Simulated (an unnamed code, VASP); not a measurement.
**Two plane-wave programs on Li7F8 (a cell with a defect)**

File INCAR:

```
PREC = Accurate ; ENCUT = 520
EDIFF = 1E-7 ; ISMEAR = 0
SIGMA = 0.0105 ; LREAL = Auto
LASPH = True ; NELM = 150
ALGO = Normal ; ISIF = 2
LWAVE = False ; LCHARG = False
ISPIN = 2 ; MAGMOM = 0 0 0 0 0 0 0 0 0.1667 0.1667 0.1667 0.1667 0.1667 0.1667 0
LORBIT = 11 ; GGA = PE
NBANDS = 56
```

Contents of KPOINTS:

```
regular mesh
0
Gamma
  4 4 4
```

POSCAR

```
Li7F8
1.0
    0.0000000000      4.0083778800      4.0083778800
    4.0083778800      0.0000000000      4.0083778800
    4.0083778800      4.0083778800      0.0000000000
Li F
7 8
Direct
    0.0000000000      0.0000000000      0.5000000000
    0.0000000000      0.5000000000      0.0000000000
    0.0000000000      0.5000000000      0.5000000000
    0.5000000000      0.0000000000      0.0000000000
    0.5000000000      0.0000000000      0.5000000000
    0.5000000000      0.5000000000      0.0000000000
    0.5000000000      0.5000000000      0.5000000000
    0.2500000000      0.2500000000      0.2500000000
    0.2500000000      0.2500000000      0.7500000000
    0.2500000000      0.7500000000      0.2500000000
    0.2500000000      0.7500000000      0.7500000000
    0.7500000000      0.2500000000      0.2500000000
    0.7500000000      0.2500000000      0.7500000000
    0.7500000000      0.7500000000      0.2500000000
    0.7500000000      0.7500000000      0.7500000000
```

Input for the unnamed code:

```yaml
crystal:
  lattice:
    - [0.0, 4.00837788, 4.00837788]
    - [4.00837788, 0.0, 4.00837788]
    - [4.00837788, 4.00837788, 0.0]
  atoms:
    - { symbol: Li, position: [0.0, 0.0, 0.5] }
    - { symbol: Li, position: [0.0, 0.5, 0.0] }
    - { symbol: Li, position: [0.0, 0.5, 0.5] }
    - { symbol: Li, position: [0.5, 0.0, 0.0] }
    - { symbol: Li, position: [0.5, 0.0, 0.5] }
    - { symbol: Li, position: [0.5, 0.5, 0.0] }
    - { symbol: Li, position: [0.5, 0.5, 0.5] }
    - { symbol: F, position: [0.25, 0.25, 0.25] }
    - { symbol: F, position: [0.25, 0.25, 0.75], spin: 0.1667 }
    - { symbol: F, position: [0.25, 0.75, 0.25], spin: 0.1667 }
    - { symbol: F, position: [0.25, 0.75, 0.75], spin: 0.1667 }
    - { symbol: F, position: [0.75, 0.25, 0.25], spin: 0.1667 }
    - { symbol: F, position: [0.75, 0.25, 0.75], spin: 0.1667 }
    - { symbol: F, position: [0.75, 0.75, 0.25], spin: 0.1667 }
    - { symbol: F, position: [0.75, 0.75, 0.75] }
kpoints:
  mp_grid: { grid: [4, 4, 4], shift: [0.0, 0.0, 0.0] }
magnetization:
  spin_polarized: true
scf:
  occupations: { method: gaussian, width: 0.0105 }
  lower_state_search: "off"
  max_iter: 200
hamiltonian:
  pseudopotentials: { kind: paw }
  xc: pbe
basis:
  ecutwfc: 420
  fft_grid_basis: typed
output:
  forces: true
  stress: true
  eigenvalues: true
  bader: true
  populations: true
  elf: true
  write_potential: true
  volumetric_format: npy
  dos:
    e_range: [-12, 8]
    de: 0.05
    projected: { site_lists: { F: [F], Li: [Li] } }
checkpoint:
  read: saved_state
```

The cell was built by a generator and needn't be a form met in nature.

Alike in both runs: task single point; functional PBE; k mesh 4 × 4 × 4; occupations gaussian, width 0.0105 eV; collinear spin.

|  | VASP | unnamed code |
| --- | --- | --- |
| version | VASP 6.6.1 | unnamed code |
| potentials or method | VASP PAW PBE potentials, release 64 (Li_sv, F) | PAW plane waves |
| plane-wave cutoff (eV) | 520 | 420 |
| valence electrons in the cell | 77 | 77 |

VASP gave:

| Quantity | Value |
| --- | --- |
| rms of the force components (eV/Å) | 0.185 |
| net moment per atom (μB) | 0.07 |
| size of the moment on the site where the two differ most (μB) | 0.14 |

Problem. Which values does the unnamed code return?

Solution. rms of the force components (eV/Å): 0.184; net moment per atom (μB): 0.07; size of the moment on the site where the two differ most (μB): 0.15.

Site moments also hang on the region over which each program counts them. Atom by atom the forces differ by 0.001 eV/Å (rms over components). The unnamed code warned: «stability_check_not_made».
